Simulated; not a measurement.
**ZnCdSe2: how the settings move a single-point run**

Question: which choices in the input matter for ZnCdSe2? The cell is built on a prototype (ordering on zincblende) and needn't be the phase found in nature.

Computed with an electronic-structure code (reference: DFT, HSE06, plane waves, PAW, unless a step's input says otherwise).

3 further runs of the same task are left out: 3 that didn't finish.

## Step 1: Starting point

It takes space group P-4m2 (No. 115, tetragonal). The conventional cell has a = 4.151 Å, b = 4.151 Å, c = 5.955 Å, α = 90.00°, β = 90.00°, γ = 90.00°. Zn (site symmetry -4m2) is surrounded by 4 Se at 2.47 Å. Se (site symmetry 2mm) has 2 Zn at 2.47 Å and 2 Cd at 2.64 Å as nearest neighbours. Around Cd (site symmetry -4m2) lie 4 Se at 2.64 Å.

Coordinates:

```xyz
4
Lattice="4.1506 0.0000 0.0000 0.0000 4.1506 0.0000 0.0000 0.0000 5.9548" Properties=species:S:1:pos:R:3 pbc="T T T"
Zn    0.0000    0.0000    0.0000
Se    0.0000    2.0753    1.3470
Cd    2.0753    2.0753    2.9774
Se    2.0753    0.0000    4.6078
```

## Step 2: Reference

Contents of input.yaml:

```yaml
crystal:
  lattice:
    - [4.1506020747, 0.0, 0.0]
    - [0.0, 4.1506020747, 0.0]
    - [0.0, 0.0, 5.9547743167]
  atoms:
    - { symbol: Zn, position: [0.0, 0.0, 0.0] }
    - { symbol: Se, position: [0.0, 0.5, 0.2262045898] }
    - { symbol: Cd, position: [0.5, 0.5, 0.5] }
    - { symbol: Se, position: [0.5, 0.0, 0.7737954102] }
kpoints:
  mp_grid: { grid: [4, 4, 2] }
hamiltonian:
  xc: hse06
scf:
  occupations: { method: fixed }
  n_extra_bands: 5
output:
  forces: true
  stress: true
  eigenvalues: true
```

Run with:

```sh
dft run input.yaml --threads 4 --pin off --max-ram 3686MiB --backend cpu --events-out ev --progress --plain --runs-dir out
```

## Step 3: Changing settings: mp_grid.grid [4, 4, 4], xc r2scan

Edit input.yaml of step 2 so:

```diff
@@ -11,5 +11,5 @@
 kpoints:
-  mp_grid: { grid: [4, 4, 2] }
+  mp_grid: { grid: [4, 4, 4] }
 hamiltonian:
-  xc: hse06
+  xc: r2scan
 scf:
```

## Step 4: Changing settings: exchange pbe, correlation pbe, coeff 0.35, omega 0.5

Edit input.yaml of step 2 so:

```diff
@@ -13,3 +13,3 @@
 hamiltonian:
-  xc: hse06
+  xc: { exchange: pbe, correlation: pbe, exx: { coeff: 0.35, omega: 0.5 } }
 scf:
```

## Step 5: Changed: exchange pbe, correlation pbe, coeff 0.2, omega 0.1

Edit input.yaml of step 2 so:

```diff
@@ -13,3 +13,3 @@
 hamiltonian:
-  xc: hse06
+  xc: { exchange: pbe, correlation: pbe, exx: { coeff: 0.2, omega: 0.1 } }
 scf:
```

## Step 6: Changed: occupations.method fermi_dirac, occupations.width 0.2

Edit input.yaml of step 2 so:

```diff
@@ -15,3 +15,3 @@
 scf:
-  occupations: { method: fixed }
+  occupations: { method: fermi_dirac, width: 0.2 }
   n_extra_bands: 5
```

## Step 7: The same system, input altered

Edit input.yaml of step 2 so:

```diff
@@ -17,2 +17,4 @@
   n_extra_bands: 5
+  convergence: { dr2_threshold: 0.0001 }
+  max_iter: 73
 output:
```

(Steps that only read results are left out.)

Q: Predict the outcome of this session. Wanted: for each run, ending; energy change; pressure; gap; force.

**Answer**, as computed:

```
                                                     run     ending        energy change  pressure (GPa)  gap (eV)  force (eV/Å)  cycles   time
                                               reference  converged                    0             0.7      1.81          0.09      18   41 s
                    1: mp_grid.grid [4, 4, 4], xc r2scan  converged       not comparable             0.1      1.30          0.00       8  7.5 s
 2: exchange pbe, correlation pbe, coeff 0.35, omega 0.5  converged       not comparable             1.1      1.59          0.09      19   42 s
  3: exchange pbe, correlation pbe, coeff 0.2, omega 0.1  converged       not comparable             0.8      1.83          0.07      16   37 s
4: occupations.method fermi_dirac, occupations.width 0.2  converged  +0.3 meV/atom (σ→0)             0.7      1.81          0.08      25   43 s
                                 5: dr2_threshold 0.0001  converged         0.0 meV/atom             0.7      1.81          0.09      19   41 s
```

Residual by cycle in the longest SCF loop of each run; runs are numbered as in the table. The quantity is the density residual dr2, in eV.

```
cycle  reference    run 1    run 2    run 3    run 4    run 5
    1      0.112   0.0573    0.191    0.076  0.00246   1.3e-4
    2    0.00835  0.00545   0.0113  0.00623   9.0e-4   4.2e-6
    3    0.00542  0.00377  0.00789   0.0037   2.9e-5   1.0e-6
    4    0.00109   1.4e-4  0.00142   7.7e-4   6.3e-6   1.1e-6
    5     9.1e-5   3.2e-5   1.4e-4   5.7e-5   4.9e-7   2.5e-8
    6     1.6e-4   2.4e-6   2.8e-4   9.7e-5   5.1e-8   1.5e-8
    7     2.1e-6   3.5e-7   3.8e-6   1.7e-6   2.4e-9   9.6e-9
    8          -   6.8e-8        -        -  5.8e-11  3.6e-10
```

What this shows: Of the variants the dearest is «occupations.method fermi_dirac, occupations.width 0.2» (43 s), the cheapest «mp_grid.grid [4, 4, 4], xc r2scan» (7.5 s), on a shared host.

Cost: 6 timed runs behind this (inputs of 4 atoms) took 7.5 to 43 s of wall time each (median 41 s), on 4 threads of Arm Neoverse N1. For example: HSE06 single point, 41 s. The machines were shared, so the times are rough. The program was a development build.
